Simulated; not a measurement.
Input and command of a plane-wave DFT calculation:

```yaml
crystal:
  lattice:
    - [0.0, 3.8233831088, 3.8233831088]
    - [3.8233831088, 0.0, 3.8233831088]
    - [3.8233831088, 3.8233831088, 0.0]
  atoms:
    - { symbol: Sb, position: [0.5, 0.5, 0.5] }
    - { symbol: Sb, position: [0.25, 0.25, 0.25] }
    - { symbol: Sb, position: [0.75, 0.75, 0.75] }
    - { symbol: Pd, position: [0.0, 0.0, 0.0] }
basis:
  ecutwfc: 420
kpoints:
  mp_grid: { grid: [4, 4, 4] }
hamiltonian:
  xc: pbe
scf:
  occupations: { method: gaussian, width: 0.1 }
  lower_state_search: "off"
output:
  forces: true
  stress: true
  eigenvalues: true
relax:
  adjacent_minimum: "off"
  f_tol: 0.04
  max_steps: 70
  cell: { stress_tol: 0.4 }
```

```bash
dft run input.yaml --threads 1 --pin off --max-ram 2560MiB --backend cpu --events-out ev --progress --plain --runs-dir out
```

Processor: Intel(R) Xeon(R) Platinum 8259CL CPU @ 2.50GHz (Skylake/Cascade Lake), 1 thread, on a host shared with other jobs.

**Question.** Estimate time, memory and problem size.

**Answer.** About 6.8 s on 1 thread of Intel(R) Xeon(R) Platinum 8259CL CPU @ 2.50GHz (Skylake/Cascade Lake) (shared host), peak memory 0.45 GiB. It solves 38 bands at 8 k points (the mesh reduced by the symmetry that the task leaves, which can be less than the crystal's) with about 1893 plane waves (on the last cell), in 18 SCF iterations over 3 ionic steps.
